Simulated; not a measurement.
An input:

```yaml
crystal:
  lattice:
    - [2.7829568978, 0.0, 0.0]
    - [0.0, 2.7829568978, 0.0]
    - [0.0, 0.0, 2.7829568978]
  atoms:
    - { symbol: Mn, position: [0.0, 0.0, 0.0], spin: 3.0 }
    - { symbol: Mn, position: [0.5, 0.5, 0.5], spin: -3.0 }
hamiltonian:
  xc: pbe
  pseudopotentials:
    kind: paw
    paw:
      Mn: "pseudopotentials/Mn.paw"
basis:
  ecutwfc: 420
  fft_grid_basis: typed
kpoints:
  mp_grid: { grid: [18, 18, 18], shift: [0, 0, 0] }
magnetization:
  spin_polarized: true
scf:
  occupations: { method: fermi_dirac, width: 0.05 }
```

and its output:

```
Engine: dft, x86_64-unknown-linux-gnu
Pseudopotentials: kind: paw
Pseudopotential: Mn, paw, valence charge 15, recommended cutoff 420 eV (normal) 
Functional definition: PBE
  parameter kappa = 0.804
  parameter beta = 0.06672455060314922
  exchange = pbe_x(kappa = kappa, mu = beta*pi^2/3)
  correlation = pbe_c(beta = beta)
Crystal: 2 atoms, lattice volume = 21.554 Å³
Basis set: ecut = 420 eV, 437 PW (Γ)
Bands: 22, of which v1, the nominal top of the filled ones, is band 15 counted from 1 (14 counted from 0)
Symmetry: 48 space group operations
Space group: Pm-3m (ITA 221), of the structure as read, at distance tolerance 2.8e-5 Å
Magnetic group: BNS 221.97 (UNI 1599), of the structure as read, at distance tolerance 2.8e-5 Å
k-points: 220 of 5832
Non-local potential: Mn, projectors of the file, l = 0: 3, l = 1: 2, l = 2: 3, l = 3: 1
PAW form: soft (Blöchl's): semilocal exchange-correlation on the pseudo side does not see the compensation charge
PAW one-centre angular grid: Mn, 590 points (default); XC on 64 Gauss nodes
Initial density: superposition of atomic densities (chi_scale 0.1, normalization cell)
Starting moments: Σ|m| = 6 μB on 2 of 2 sites
Starting magnetic order: antiferromagnet; a translation exchanges its spin sublattices: spin-degenerate at every k-point
Initial wavefunctions: pseudopotential atomic-orbital guess
Functional: x = pbe(κ = 0.804, μ = 0.2195149727645171), c = pbe(β = 0.06672455060314922)
SCF iter   1: F=—  HF=-7800.587939 eV  |F-HF|=—  |Δ(HF+E_count)|=         —  Δρ=2.76e-1 (↑2.76e-1 ↓2.76e-1)  dr2=5.43e0  dr2_m=1.32e1  M=0.000 μB ∫|m|=1.093 μB  β_m=0.30  ethr=3.10e-3  ⟨swp⟩=3.6  Hψ=17429  notcnv=0
Mixer restart at iter 1: flushing history
SCF iter   2: F=—  HF=-7796.759627 eV  |F-HF|=—  |Δ(HF+E_count)|=    3.83e0  Δρ=1.57e-1 (↑1.57e-1 ↓1.57e-1)  dr2=8.12e-1  dr2_m=4.63e0  M=0.000 μB ∫|m|=1.561 μB  β_m=0.48  ethr=3.10e-3  ⟨swp⟩=3.4  Hψ=11038  notcnv=0  defer=32
SCF iter   3: F=—  HF=-7797.216208 eV  |F-HF|=—  |Δ(HF+E_count)|=   4.57e-1  Δρ=7.98e-2 (↑7.98e-2 ↓7.98e-2)  dr2=2.24e-1  dr2_m=1.19e0  M=0.000 μB ∫|m|=1.065 μB  β_m=0.57  ethr=2.71e-3  ⟨swp⟩=2.2  Hψ=6311  notcnv=0  defer=32
SCF iter   4: F=—  HF=-7797.376155 eV  |F-HF|=—  |Δ(HF+E_count)|=   1.60e-1  Δρ=1.58e-2 (↑1.58e-2 ↓1.58e-2)  dr2=1.94e-2  dr2_m=4.29e-2  M=0.000 μB ∫|m|=0.504 μB  β_m=0.78  ethr=7.45e-4  ⟨swp⟩=2.8  Hψ=8931  notcnv=0  defer=23
SCF iter   5: F=—  HF=-7797.303292 eV  |F-HF|=—  |Δ(HF+E_count)|=   7.29e-2  Δρ=3.26e-2 (↑3.26e-2 ↓3.26e-2)  dr2=1.93e-1  dr2_m=1.43e-1  M=0.000 μB ∫|m|=0.396 μB  β_m=0.78  ethr=6.46e-5  ⟨swp⟩=3.2  Hψ=11766  notcnv=0  defer=18
...
SCF iter   3: F=-7797.397043 eV  HF=-7797.397043 eV  |F-HF|=9.09e-12  |Δ(HF+E_count)|=   2.40e-8  Δρ=4.27e-7 (↑3.58e-7 ↓4.27e-7)  dr2=1.14e-11  dr2_m=2.80e-11  M=-1.581 μB ∫|m|=1.616 μB  ethr=5.14e-11  ⟨swp⟩=1.1  Hψ=23826  notcnv=0
SCF 3 converged in 3 iterations: F = -7797.397043 eV  dr2 = 1.14e-11
WARN: the starting moments were not kept: 1 of 2 ended reversed and 1 kept their direction, counting a site from 0.1 of the cell's largest site moment. The largest reversed, site 0 (counted from 0, in the order of the report's site_moments_mub), started with +3.0 μB and closes at -7.8e-1 μB in its sphere. The starting moments cancel, and the net magnetisation is 1.6e0 μB in size, over 0.1 of its absolute magnetisation of 1.6e0 μB. The SCF closed on another magnetic arrangement than the starting moments describe; that does not show which of the two is lower. This SCF took its magnetisation from a saved state (the deck's checkpoint.read, a session's seed or a resume), or from the single point or search that the run made first, and not from the starting moments. Where the run's atoms have moved since that state, how it is taken is a key of its own (checkpoint.density_extrapolation: follow_atoms, where typed, takes the whole of its magnetisation to them with its atoms, but for some exceptions; the density_extrapolation keyword of a session's seed is the same key). To be rid of a resumed run's state, run its deck in a fresh run directory. To be rid of the state of a single point that the run made first, give starting moments in the input or, where a deck that gives them still makes one, type scf.lower_state_search: off. To try another start, run it without that state.
SCF converged after 3 iterations
Stability not told: the lowest value that the SCF's own minimisation read on its close, 7.0e-2 (residual 4.5e-7), is positive but too near zero to vouch for directions that it does not look along: no lower mode is shown, and none is ruled out
Magnetization: -1.5805 μB (14.2097 up, 15.7903 down)
Absolute magnetization: 1.6165 μB (∫|ρ↑−ρ↓|, with the PAW one-centre terms)
Spin contamination: 0.0104 ħ² per cell (⟨S²⟩ above its minimum at these occupations)
Per-site moments (μB) at R_I (Å): [(-0.7847886738536065, 0.9941709405919227), (-0.7847360397442033, 0.9941709405919227)]
Free energy (F): -7797.397043 eV
Harris-Foulkes:  -7797.397043 eV  (|F-HF|=9.09e-12)
Internal energy: -7797.363810 eV  (E = F + TS)
E sigma→0 (E₀):  -7797.380427 eV
Entropy (-TS):   -0.033233 eV (-16.617 meV/atom)
Fermi energy:    20.553253 eV
--- Per-component energies (eV) ---
  E_band       = -315.824410
  E_kinetic    = 616.323609
  E_local      = -3129.283917  (includes V_loc(G=0)·N_el)
  E_nonlocal   = 473.937818
  E_hartree    = 1302.890576
  E_xc         = -231.500075
  E_vxc        = -296.676198  (∫ρ·V_xc dr)
  E_paw        = -2592.933853  (= ΣΔE_a)
  E_vpaw       = -585.906780  (= ΣTr[D̂ρ^β])
  E_aug_tail   = -0.000017  (compensation charges beyond the density's cutoff)
  E_ewald      = -4236.797952
  E_smearing   = -0.033233  (= −TS)
  E_closure    = -0.000000  (closes the sum)
  Σ components = -7797.397043   (vs F -7797.397043, Δ=0.00e0)
--- Band table (eV; the first three rows and the last of 440) ---
  k-point 0 ↑: bands = ["-58.5446", "-58.2577", "-27.3759", "-27.3759", "-27.3759", "-26.8353", "-26.8353", "-26.8353", "11.9676", "16.1420", "16.1420", "19.3839", "19.3839", "19.3839", "21.5072", "21.5072", "22.6160", "22.6160", "22.6160", "31.1792", "31.1792", "31.1792"]
  k-point 1 ↑: bands = ["-58.5421", "-58.2595", "-27.3760", "-27.3716", "-27.3716", "-26.8437", "-26.8392", "-26.8392", "12.0371", "16.1775", "16.1776", "19.3807", "19.3807", "19.4064", "21.4616", "21.5246", "22.5303", "22.5303", "22.5892", "30.7999", "31.3344", "31.3344"]
  k-point 2 ↑: bands = ["-58.5346", "-58.2649", "-27.3757", "-27.3587", "-27.3587", "-26.8683", "-26.8506", "-26.8506", "12.2435", "16.2791", "16.2836", "19.3732", "19.3732", "19.4736", "21.3267", "21.5757", "22.2933", "22.2933", "22.5101", "29.8540", "31.7792", "31.7792"]
  k-point 219 ↓: bands = ["-59.2816", "-59.2815", "-28.1105", "-28.1105", "-28.1105", "-28.1105", "-28.1105", "-28.1105", "17.4445", "17.4445", "17.4445", "17.4445", "17.4445", "17.4445", "20.8621", "20.8621", "20.8621", "20.8621", "30.2519", "30.2519", "30.2519", "30.2519"]
```

Launched by

```sh
dft run input.yaml --threads 1 --pin off --max-ram 3584MiB --backend cpu --events-out ev --progress --plain --runs-dir out
```

On 1 thread of Intel(R) Xeon(R) Platinum 8259CL CPU @ 2.50GHz (Skylake/Cascade Lake) (shared host) this took about 130 s of wall time and 130 s of CPU time.
